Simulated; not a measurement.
Level of theory: DFT PBE, scalar-relativistic, plane waves, PAW. Settings: cutoff 420 eV, Γ-centred meshes spaced at most about 0.3 Å⁻¹, and about 0.25 Å⁻¹ or finer for metals (2π included), Gaussian smearing. No spin polarisation.

These are static total energies at zero pressure.

Two forms of Al4BSbP2 were relaxed alike.

1.

```yaml
crystal:
  lattice:
    - [-2.65677, 2.65677, 5.91228]
    - [2.65677, -2.65677, 5.91228]
    - [2.65677, 2.65677, -5.91228]
  atoms:
    - { symbol: Al, position: [0.16786, 0.16786, 0.59561] }
    - { symbol: Al, position: [0.83214, 0.42775, 0.00000] }
    - { symbol: Al, position: [0.57225, 0.57225, 0.40439] }
    - { symbol: Al, position: [0.42775, 0.83214, 0.00000] }
    - { symbol: B, position: [0.50000, 0.50000, 0.00000] }
    - { symbol: Sb, position: [0.00000, 0.00000, 0.00000] }
    - { symbol: P, position: [0.75000, 0.25000, 0.50000] }
    - { symbol: P, position: [0.25000, 0.75000, 0.50000] }
```

2.

```yaml
crystal:
  lattice:
    - [7.27022, 0.00000, 0.00000]
    - [0.00000, 6.94738, 0.00000]
    - [0.00000, 0.00000, 6.61022]
  atoms:
    - { symbol: Al, position: [0.79982, 0.65185, 0.85866] }
    - { symbol: Al, position: [0.00000, 0.12974, 0.92519] }
    - { symbol: Al, position: [0.00000, 0.80010, 0.32450] }
    - { symbol: Al, position: [0.20018, 0.65185, 0.85866] }
    - { symbol: Al, position: [0.70018, 0.34815, 0.35866] }
    - { symbol: Al, position: [0.50000, 0.87026, 0.42518] }
    - { symbol: Al, position: [0.50000, 0.19990, 0.82450] }
    - { symbol: Al, position: [0.29982, 0.34815, 0.35866] }
    - { symbol: B, position: [0.00000, 0.83424, 0.00708] }
    - { symbol: B, position: [0.50000, 0.16576, 0.50708] }
    - { symbol: Sb, position: [0.00000, 0.14653, 0.51389] }
    - { symbol: Sb, position: [0.50000, 0.85347, 0.01389] }
    - { symbol: P, position: [0.74947, 0.65916, 0.50101] }
    - { symbol: P, position: [0.25053, 0.65916, 0.50101] }
    - { symbol: P, position: [0.75053, 0.34084, 0.00102] }
    - { symbol: P, position: [0.24947, 0.34084, 0.00102] }
```

Question: Which is lower in energy, and by how much?

Answer: Cell 1 is lower, by 10 meV/atom. Cell 1 has space group I-42m (No. 121), 20.9 Å³/atom and no gap on its mesh; cell 2 has space group Pmn2_1 (No. 31), 20.9 Å³/atom and no gap. Counting B, P or Sb atoms around Al (for each partner element, those within 1.25 times its shortest distance or 1.15 times the sum of covalent radii, where it is the nearest in units of that sum or under 1.3), cell 1 and cell 2 both have Al 4. Both come from invented guesses.

For metals, differences of a few meV/atom aren't resolved. These runs have no spin–orbit coupling, which can matter for Sb. Cells relaxed within their symmetry can be saddle points.
